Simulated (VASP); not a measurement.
# SnS2 (R3m) in VASP: further runs

One crystal, SnS2, is run at these levels: PBE; tasks: single point.

All numbers are computed with VASP 6.6.1; they aren't measurements. Logs are shortened: lines on timing, memory, paths and dates and some standing lists are left out, and cuts for length are marked.

**1. The structure**

Symmetry: R3m, No. 160, trigonal system. Conventional cell: a = 3.579 Å, b = 3.579 Å, c = 18.243 Å, α = 90.00°, β = 90.00°, γ = 120.00°. Sn (site symmetry 3m) is surrounded by 6 S at 2.61 Å. S (site symmetry 3m) has 3 Sn at 2.61 Å as nearest neighbours. S (site symmetry 3m) is surrounded by 3 Sn at 2.61 Å.

The cell was built by a generator and needn't be a form met in nature.

**2. Single point, PBE**

Contents of INCAR:

```
  ALGO = Fast
  EDIFF = 1E-7
  ENCUT = 520
  GGA = PE
  ISIF = 2
  ISMEAR = 0
  LASPH = True
  LCHARG = False
  LREAL = False
  LWAVE = False
  NBANDS = 20
  NELM = 80
  PREC = Accurate
  SIGMA = 0.01
```

Contents of KPOINTS:

```
k-points
0
Gamma
  6 6 6
```

Contents of POSCAR:

```
SnS2
1.0
    1.7895413988      1.0331922083      6.0811431723
   -1.7895413988      1.0331922083      6.0811431723
    0.0000000000     -2.0663844167      6.0811431723
Sn S
1 2
Direct
    0.0000016245      0.0000016245      0.0000016245
    0.4211326501      0.4211326501      0.4211326501
    0.2455323921      0.2455323921      0.2455323921
```

Potentials or basis: VASP PAW PBE potentials, release 64 (Sn_d, S).

Run with:

```sh
cat potpaw_PBE.64/Sn_d/POTCAR potpaw_PBE.64/S/POTCAR > POTCAR
mpirun -np 1 vasp_std > vasp.out
```

OUTCAR:

```text
EDIFF = 1E-7
   ENCUT = 520
   GGA = PE
   ISIF = 2
   ISMEAR = 0
   LASPH = True
   LREAL = False
   NELM = 80
   PREC = Accurate

 ion  position               nearest neighbor table
   1  0.000  0.000  0.000-   2 2.61   2 2.61   2 2.61   3 2.61   3 2.61   3 2.61
   2  0.421  0.421  0.421-   1 2.61   1 2.61   1 2.61
   3  0.246  0.246  0.246-   1 2.61   1 2.61   1 2.61

  LATTYP: Found a trigonal (rhomboedric) cell.
 ALAT       =     6.4226355057
 COS(alpha) =     0.8447302180

  Lattice vectors:

 A1 = (   1.7895413988,   1.0331922083,   6.0811431723)
 A2 = (  -1.7895413988,   1.0331922083,   6.0811431723)
 A3 = (   0.0000000000,  -2.0663844167,   6.0811431723)

Analysis of symmetry for initial positions (statically):
=====================================================================
 Subroutine PRICEL returns:
 Original cell was already a primitive cell.

 Routine SETGRP: Setting up the symmetry group for a
 trigonal (rhombohedral) supercell.

 Subroutine GETGRP returns: Found  6 space group operations
 (whereof  6 operations were pure point group operations)
 out of a pool of 12 trial point group operations.

The static configuration has the point symmetry C_3v.

Analysis of symmetry for dynamics (positions and initial velocities):
=====================================================================
 Subroutine PRICEL returns:
 Original cell was already a primitive cell.

 Routine SETGRP: Setting up the symmetry group for a
 trigonal (rhombohedral) supercell.

 Subroutine GETGRP returns: Found  6 space group operations
 (whereof  6 operations were pure point group operations)
 out of a pool of 12 trial point group operations.

The dynamic configuration has the point symmetry C_3v.

 Subroutine INISYM returns: Found  6 space group operations
 (whereof  6 operations are pure point group operations),
 and found     1 'primitive' translations

----------------------------------------------------------------------------------------

                                     Primitive cell

  volume of cell :      67.4620

  direct lattice vectors                    reciprocal lattice vectors
     1.789541399  1.033192208  6.081143172     0.279401192  0.161312353  0.054814255
    -1.789541399  1.033192208  6.081143172    -0.279401192  0.161312353  0.054814255
     0.000000000 -2.066384417  6.081143172     0.000000000 -0.322624707  0.054814255

  length of vectors
     6.422635506  6.422635506  6.422635506     0.327248077  0.327248077  0.327248077

  position of ions in fractional coordinates (direct lattice)
     0.000001625  0.000001625  0.000001625
     0.421132650  0.421132650  0.421132650
     0.245532392  0.245532392  0.245532392

  ion indices of the primitive-cell ions
   primitive index   ion index
                 1           1
                 2           2
                 3           3

----------------------------------------------------------------------------------------

 KPOINTS: k-points

Automatic generation of k-mesh.
 Grid dimensions read from file:
 generate k-points for:    6    6    6

 Generating k-lattice:

  Cartesian coordinates                     Fractional coordinates (reciprocal lattice)
     0.046566865  0.026885392  0.009135709     0.166666667 -0.000000000  0.000000000
    -0.046566865  0.026885392  0.009135709    -0.000000000  0.166666667  0.000000000
     0.000000000 -0.053770784  0.009135709     0.000000000  0.000000000  0.166666667

  Length of vectors
     0.054541346  0.054541346  0.054541346

  Shift w.r.t. Gamma in fractional coordinates (k-lattice)
     0.000000000  0.000000000  0.000000000

 Subroutine IBZKPT returns following result:
 ===========================================

 Found     32 irreducible k-points:

 Following reciprocal coordinates:
            Coordinates               Weight
  0.000000  0.000000  0.000000      1.000000
  0.166667 -0.000000 -0.000000      6.000000
  0.333333 -0.000000 -0.000000      6.000000
  0.500000  0.000000  0.000000      3.000000
  0.166667  0.166667 -0.000000      6.000000
  0.333333  0.166667 -0.000000     12.000000
[... 16 lines left out ...]
  0.500000  0.500000  0.166667      6.000000
 -0.333333  0.500000  0.166667     12.000000
 [... further k-points ...]
   k-points           NKPTS =     32   k-points in BZ     NKDIM =     32   number of bands    NBANDS=     20
   number of dos      NEDOS =    301   number of ions     NIONS =      3
   total plane-waves  NPLWV = 110592
   dimension x,y,z NGX =    48 NGY =   48 NGZ =   48
   dimension x,y,z NGXF=    96 NGYF=   96 NGZF=   96
   ions per type =               1   2
   NGX,Y,Z   is equivalent  to a cutoff of  12.42, 12.42, 12.42 a.u.
   NGXF,Y,Z  is equivalent  to a cutoff of  24.85, 24.85, 24.85 a.u.
 SYSTEM =  unknown system
   PREC   = accura    normal or accurate (medium, high low for compatibility)
   ISTART =      0    job   : 0-new  1-cont  2-samecut
   ICHARG =      2    charge: 1-file 2-atom 10-const
   ISPIN  =      1    spin polarized calculation?
   LNONCOLLINEAR =      F non collinear calculations
   LSORBIT =      F    spin-orbit coupling
   LASPH  =      T    aspherical Exc in radial PAW
   ENCUT  =  520.0 eV  38.22 Ry    6.18 a.u.  11.94 11.94 11.94*2*pi/ulx,y,z
   NELM   =     80;   NELMIN=  2; NELMDL= -5     # of ELM steps
   EDIFF  = 0.1E-06   stopping-criterion for ELM
   LREAL  =      F    real-space projection
   EDIFFG = 0.1E-05   stopping-criterion for IOM
   NSW    =      0    number of steps for IOM
   IBRION =     -1    ionic relax: 0-MD 1-quasi-New 2-CG
   NFREE  =      0    steps in history (QN), initial steepest desc. (CG)
   ISIF   =      2    stress and relaxation
   ISYM   =      2    0-nonsym 1-usesym 2-fastsym
   POTIM  = 0.5000    time-step for ionic-motion
   TEBEG  =    0.0;   TEEND  =   0.0 temperature during run
   PSTRESS=    0.0 pullay stress
   NELECT =      26.0000    total number of electrons
   NUPDOWN=      -1.0000    fix difference up-down
   EMIN   =  10.00;   EMAX   =-10.00  energy-range for DOS
   EFERMI =   0.00;   METHOD = LEGACY
   ISMEAR =     0;   SIGMA  =   0.01  broadening in eV -4-tet -1-fermi 0-gaus
   EFERMI_NEDOS =   21; number of points for ismear=-14 and -15
   IALGO  =     68    algorithm
   IMIX   =      4    mixing-type and parameters
     AMIX     =   0.40;   BMIX     =  1.00
     AMIX_MAG =   1.60;   BMIX_MAG =  1.00
  volume/ion in A,a.u.               =      22.49       151.75
  Fermi-wavevector in a.u.,A,eV,Ry     =   1.191369  2.251360 19.311555  1.419359
  Thomas-Fermi vector in A             =   2.327432
   LORBIT       =      0    0 simple, 1 ext, 2 COOP (PROOUT), +10 PAW based schemes
   GGA     = PE    functional components
   LHFCALC =     F    Hartree Fock is set to
   AEXX    =    0.0000 exact exchange contribution
   IVDW    =     0    specifies the selected vdW correction
   LEPSILON=     F    determine dielectric tensor
   LRPA    =     F    only Hartree local field effects (RPA)
 non-spin polarized calculation
 RMM-DIIS sequential band-by-band and
 Gauss-broadening in eV      SIGMA  =   0.01
  energy-cutoff  :      520.00
  volume of cell :       67.46
 maximum number of plane-waves:      1840
   NGX = 23   NGY = 23   NGZ = 23

 number of electron      26.0000005 magnetization

 Free energy of the ion-electron system (eV)
  ---------------------------------------------------
  ext. energy  EPLUGINS =         0.00000000
  ---------------------------------------------------
  free energy    TOTEN  =       -12.32199585 eV

  energy without entropy =      -12.32199585  energy(sigma->0) =      -12.32199585

 E-fermi :   5.4427     XC(G=0):  -9.7156

 val. band max:        5.3340548284   @ k =  -0.1667   0.1667   0.0000
 cond. band min:       5.9021963016   @ k =  -0.3333   0.1667   0.1667
 fundamental gap:      0.5681414732
 Fermi energy:         5.4427042336

 k-point     1 :       0.0000    0.0000    0.0000
  band No.  band energies     occupation
      1     -16.2772      2.00000
      2     -16.2772      2.00000
      3     -16.1840      2.00000
      4     -16.1632      2.00000
      5     -16.1632      2.00000
      6      -8.9036      2.00000
[... 12 lines left out ...]
     19      14.8362      0.00000
     20      14.8583      0.00000

 k-point     2 :       0.1667   -0.0000   -0.0000
  band No.  band energies     occupation
      1     -16.2848      2.00000
      2     -16.2546      2.00000
      3     -16.1838      2.00000
      4     -16.1699      2.00000
      5     -16.1670      2.00000
      6      -8.5830      2.00000
[... 12 lines left out ...]
     19      13.5650      0.00000
     20      14.2309      0.00000

 k-point     3 :       0.3333   -0.0000   -0.0000
  band No.  band energies     occupation
      1     -16.3029      2.00000
      2     -16.2238      2.00000
      3     -16.2088      2.00000
      4     -16.1744      2.00000
      5     -16.1399      2.00000
      6      -7.7566      2.00000
[... 12 lines left out ...]
     19      14.2237      0.00000
     20      15.2192      0.00000

 k-point     4 :       0.5000    0.0000    0.0000
  band No.  band energies     occupation
      1     -16.3126      2.00000
      2     -16.2433      2.00000
      3     -16.1858      2.00000
      4     -16.1782      2.00000
      5     -16.1246      2.00000
      6      -7.1592      2.00000
[... 12 lines left out ...]
     19      14.8677      0.00000
     20      15.8913      0.00000

 k-point     5 :       0.1667    0.1667   -0.0000
  band No.  band energies     occupation
      1     -16.2848      2.00000
      2     -16.2546      2.00000
      3     -16.1838      2.00000
      4     -16.1699      2.00000
      5     -16.1670      2.00000
      6      -8.5681      2.00000
[... 12 lines left out ...]
     19      13.8969      0.00000
     20      14.3652      0.00000

 k-point     6 :       0.3333    0.1667   -0.0000
  band No.  band energies     occupation
      1     -16.2876      2.00000
      2     -16.2317      2.00000
      3     -16.2108      2.00000
      4     -16.1757      2.00000
      5     -16.1469      2.00000
      6      -7.9725      2.00000
[... 12 lines left out ...]
     19      13.7748      0.00000
     20      14.0333      0.00000

 k-point     7 :       0.5000    0.1667   -0.0000
  band No.  band energies     occupation
      1     -16.2899      2.00000
      2     -16.2350      2.00000
      3     -16.2063      2.00000
      4     -16.1866      2.00000
      5     -16.1275      2.00000
      6      -7.1697      2.00000
[... 12 lines left out ...]
     19      14.4518      0.00000
     20      14.7879      0.00000
[... 277 lines left out ...]
 k-point    20 :       0.5000    0.3333    0.1667
  band No.  band energies     occupation
      1     -16.2876      2.00000
      2     -16.2317      2.00000
      3     -16.2109      2.00000
      4     -16.1757      2.00000
      5     -16.1468      2.00000
      6      -7.8822      2.00000
[... 12 lines left out ...]
     19      13.5466      0.00000
     20      14.3722      0.00000

 k-point    21 :      -0.3333    0.3333    0.1667
  band No.  band energies     occupation
      1     -16.2899      2.00000
      2     -16.2351      2.00000
      3     -16.2063      2.00000
      4     -16.1866      2.00000
      5     -16.1275      2.00000
      6      -7.1103      2.00000
[... 12 lines left out ...]
     19      14.3033      0.00000
     20      14.7898      0.00000

 k-point    22 :      -0.1667    0.3333    0.1667
  band No.  band energies     occupation
      1     -16.2899      2.00000
      2     -16.2350      2.00000
      3     -16.2063      2.00000
      4     -16.1866      2.00000
      5     -16.1275      2.00000
      6      -7.1791      2.00000
[... 12 lines left out ...]
     19      13.9760      0.00000
     20      15.7957      0.00000

 k-point    23 :       0.5000    0.5000    0.1667
  band No.  band energies     occupation
      1     -16.3029      2.00000
      2     -16.2240      2.00000
      3     -16.2088      2.00000
      4     -16.1744      2.00000
      5     -16.1398      2.00000
      6      -7.6163      2.00000
[... 12 lines left out ...]
     19      13.7641      0.00000
     20      15.4792      0.00000

 k-point    24 :      -0.3333    0.5000    0.1667
  band No.  band energies     occupation
      1     -16.2899      2.00000
      2     -16.2351      2.00000
      3     -16.2063      2.00000
      4     -16.1866      2.00000
      5     -16.1275      2.00000
      6      -7.0827      2.00000
[... 12 lines left out ...]
     19      13.6794      0.00000
     20      15.0679      0.00000

 [... further k-points ...]

------------------------ aborting loop because EDIFF is reached ----------------------------------------

  FORCE on cell =-STRESS in cart. coord.  units (eV):
  Direction    XX          YY          ZZ          XY          YZ          ZX
  --------------------------------------------------------------------------------------
  -------------------------------------------------------------------------------------
  Total        1.2105195      1.2105195      1.1999007      0.0000000     -0.0000000     -0.0000000
  in kB       28.7490175     28.7490175     28.4968292      0.0000000     -0.0000000     -0.0000000
  external PRESSURE =      28.6649547 kB  Pullay stress =       0.0000000 kB

 VOLUME and BASIS-vectors are now :
 -----------------------------------------------------------------------------
  energy-cutoff  :      520.00
  volume of cell :       67.46
      direct lattice vectors                 reciprocal lattice vectors
     1.789541399  1.033192208  6.081143172     0.279401192  0.161312353  0.054814255
    -1.789541399  1.033192208  6.081143172    -0.279401192  0.161312353  0.054814255
     0.000000000 -2.066384417  6.081143172     0.000000000 -0.322624707  0.054814255

 POSITION                                       TOTAL-FORCE (eV/Angst)
 -----------------------------------------------------------------------------------
      0.00000     -0.00000      0.00003         0.000000      0.000000     -0.002106
      0.00000     -0.00000      7.68290         0.000000     -0.000000      0.207524
      0.00000     -0.00000      4.47935         0.000000      0.000000     -0.205418
 -----------------------------------------------------------------------------------
    total drift:                               -0.000000      0.000000      0.000006

  FREE ENERGIE OF THE ION-ELECTRON SYSTEM (eV)
  ---------------------------------------------------
  free  energy   TOTEN  =       -12.3219958535 eV

  energy  without entropy=      -12.3219958535  energy(sigma->0) =      -12.32199585
```

It took 92 s on 1 thread of Intel Xeon 6975P-C (Granite Rapids), shared host; peak memory 0.31 GiB.

Results:

```
Free energy            : -12.3220 eV
Pressure               : 2.9 GPa
Largest force          : 0.208 eV/Å
Band gap on the k mesh : 0.57 eV, indirect (least direct gap 0.89 eV)
```

Forces on the atoms (eV/Å):
```
Sn   0.000  0.000 -0.002
S    0.000  0.000  0.208
S    0.000  0.000 -0.205
```

Caveat: spin-orbit coupling is left out, which moves the levels of the heavy elements. A k mesh can miss the band edges.

**3. Single point, PBE**

Contents of INCAR:

```
SYSTEM = SnS2
PREC     = Accurate       ! precision mode
ENCUT    = 520            ! plane-wave cutoff, eV
EDIFF    = 1E-6           ! SCF threshold, eV
ISMEAR   = 0              ! smearing method
SIGMA    = 0.01           ! smearing width, eV
LREAL    = .False.        ! projectors in reciprocal space
LASPH    = .True.         ! aspherical terms in the spheres
NELM     = 100            ! most SCF steps
ALGO     = Normal         ! electronic algorithm
ISIF     = 2              ! what is computed and relaxed
LWAVE    = .False.        ! write WAVECAR
LCHARG   = .True.         ! write CHGCAR
GGA      = PE             ! functional
LELF     = .True.         ! ELF
LVHAR    = .True.       
NBANDS   = 20             ! bands
```

Contents of KPOINTS:

```
regular mesh
0
Gamma
  6 6 6
  0 0 0
```

POSCAR is that of step 2.

Potentials or basis: VASP PAW PBE potentials, release 64 (Sn_d, S).

Run with:

```sh
cat potpaw_PBE.64/Sn_d/POTCAR potpaw_PBE.64/S/POTCAR > POTCAR
mpirun -np 1 vasp_std > vasp.out
```

OUTCAR:

```text
SYSTEM = SnS2
   PREC = Accurate
   ENCUT = 520
   EDIFF = 1E-6
   ISMEAR = 0
   LREAL = .False.
   LASPH = .True.
   NELM = 100
   ISIF = 2
   GGA = PE

 ion  position               nearest neighbor table
   1  0.000  0.000  0.000-   2 2.61   2 2.61   2 2.61   3 2.61   3 2.61   3 2.61
   2  0.421  0.421  0.421-   1 2.61   1 2.61   1 2.61
   3  0.246  0.246  0.246-   1 2.61   1 2.61   1 2.61

  LATTYP: Found a trigonal (rhomboedric) cell.
 ALAT       =     6.4226355057
 COS(alpha) =     0.8447302180

[... 745 lines left out ...]

  FORCE on cell =-STRESS in cart. coord.  units (eV):
  Direction    XX          YY          ZZ          XY          YZ          ZX
  --------------------------------------------------------------------------------------
  -------------------------------------------------------------------------------------
  Total        1.2082469      1.2082469      1.1961375      0.0000000     -0.0000000      0.0000000
  in kB       28.6950455     28.6950455     28.4074558      0.0000000     -0.0000000      0.0000000
  external PRESSURE =      28.5991823 kB  Pullay stress =       0.0000000 kB

 VOLUME and BASIS-vectors are now :
 -----------------------------------------------------------------------------
  energy-cutoff  :      520.00
  volume of cell :       67.46
      direct lattice vectors                 reciprocal lattice vectors
     1.789541399  1.033192208  6.081143172     0.279401192  0.161312353  0.054814255
    -1.789541399  1.033192208  6.081143172    -0.279401192  0.161312353  0.054814255
     0.000000000 -2.066384417  6.081143172     0.000000000 -0.322624707  0.054814255

 POSITION                                       TOTAL-FORCE (eV/Angst)
 -----------------------------------------------------------------------------------
      0.00000     -0.00000      0.00003         0.000000      0.000000     -0.002116
      0.00000     -0.00000      7.68290         0.000000     -0.000000      0.208111
      0.00000     -0.00000      4.47935         0.000000      0.000000     -0.205995
 -----------------------------------------------------------------------------------
    total drift:                               -0.000000      0.000000      0.000026

  FREE ENERGIE OF THE ION-ELECTRON SYSTEM (eV)
  ---------------------------------------------------
  free  energy   TOTEN  =       -12.3219958640 eV

  energy  without entropy=      -12.3219958640  energy(sigma->0) =      -12.32199586
```

OSZICAR:

```text
N       E                     dE             d eps       ncg     rms          rms(c)
DAV:   1     0.214944134356E+03    0.21494E+03   -0.12226E+04  1312   0.155E+03
DAV:   2     0.124222990263E+02   -0.20252E+03   -0.19466E+03  1336   0.409E+02
DAV:   3    -0.119474204717E+02   -0.24370E+02   -0.23817E+02  1520   0.119E+02
DAV:   4    -0.129056640728E+02   -0.95824E+00   -0.95541E+00  1592   0.245E+01
DAV:   5    -0.129320175727E+02   -0.26353E-01   -0.26348E-01  1832   0.419E+00    0.857E+00
DAV:   6    -0.123527695564E+02    0.57925E+00   -0.12741E+00  1916   0.113E+01    0.620E+00
DAV:   7    -0.123229973924E+02    0.29772E-01   -0.29252E-01  1508   0.302E+00    0.218E+00
DAV:   8    -0.123218610210E+02    0.11364E-02   -0.28837E-02  1756   0.142E+00    0.681E-01
DAV:   9    -0.123219759939E+02   -0.11497E-03   -0.33922E-03  1524   0.412E-01    0.168E-01
DAV:  10    -0.123219475081E+02    0.28486E-04   -0.48985E-04  1532   0.135E-01    0.893E-02
DAV:  11    -0.123219964674E+02   -0.48959E-04   -0.94289E-05  1436   0.712E-02    0.379E-02
DAV:  12    -0.123219944361E+02    0.20313E-05   -0.43554E-06  1604   0.158E-02    0.163E-02
DAV:  13    -0.123219959120E+02   -0.14758E-05   -0.29165E-06  1416   0.146E-02    0.345E-03
DAV:  14    -0.123219958640E+02    0.47932E-07   -0.16908E-07   916   0.380E-03
   1 F= -.12321996E+02 E0= -.12321996E+02  d E =-.662233E-55
```

It took 91 s on 1 thread of Intel Xeon 6975P-C (Granite Rapids), shared host; peak memory 0.31 GiB.

What came out:

```
Free energy            : -12.3220 eV
Pressure               : 2.9 GPa
Largest force          : 0.208 eV/Å
Band gap on the k mesh : 0.57 eV, indirect (least direct gap 0.89 eV)
```

Forces in eV/Å, atoms in the order of the input:
```
Sn   0.000  0.000 -0.002
S    0.000  0.000  0.208
S    0.000  0.000 -0.206
```

Caveat: spin-orbit coupling is left out, which moves the levels of the heavy elements. A k mesh can miss the band edges.
